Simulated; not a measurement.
Input and command of a plane-wave DFT calculation:

```yaml
crystal:
  lattice:
    - [2.0292762768, 1.1716032047, 6.6268082153]
    - [-2.0292762768, 1.1716032047, 6.6268082153]
    - [0.0, -2.3432064093, 6.6268082153]
  atoms:
    - { symbol: In, position: [0.49750896, 0.49750896, 0.49750896] }
    - { symbol: Ga, position: [0.0024443, 0.0024443, 0.0024443] }
    - { symbol: P, position: [0.37498022, 0.37498022, 0.37498022] }
    - { symbol: As, position: [0.87506653, 0.87506653, 0.87506653] }
basis:
  ecutwfc: 420
kpoints:
  mp_grid: { grid: [6, 6, 6] }
hamiltonian:
  xc: pbesol
scf:
  occupations: { method: gaussian, width: 0.1 }
output:
  forces: true
  stress: true
  eigenvalues: true
```

```bash
dft run input.yaml --threads 2 --pin off --max-ram 6144MiB --backend cpu --events-out ev --progress --plain --runs-dir out
```

Processor: Intel(R) Xeon(R) Platinum 8259CL CPU @ 2.50GHz (Skylake/Cascade Lake), 2 threads, on a host shared with other jobs.

Question: Estimate time, memory and problem size.

Answer: About 4.7 s on 2 threads of Intel(R) Xeon(R) Platinum 8259CL CPU @ 2.50GHz (Skylake/Cascade Lake) (shared host), peak memory 0.43 GiB. It solves 28 bands at 32 k points (the mesh reduced by symmetry) with about 1853 plane waves, in 7 SCF iterations.
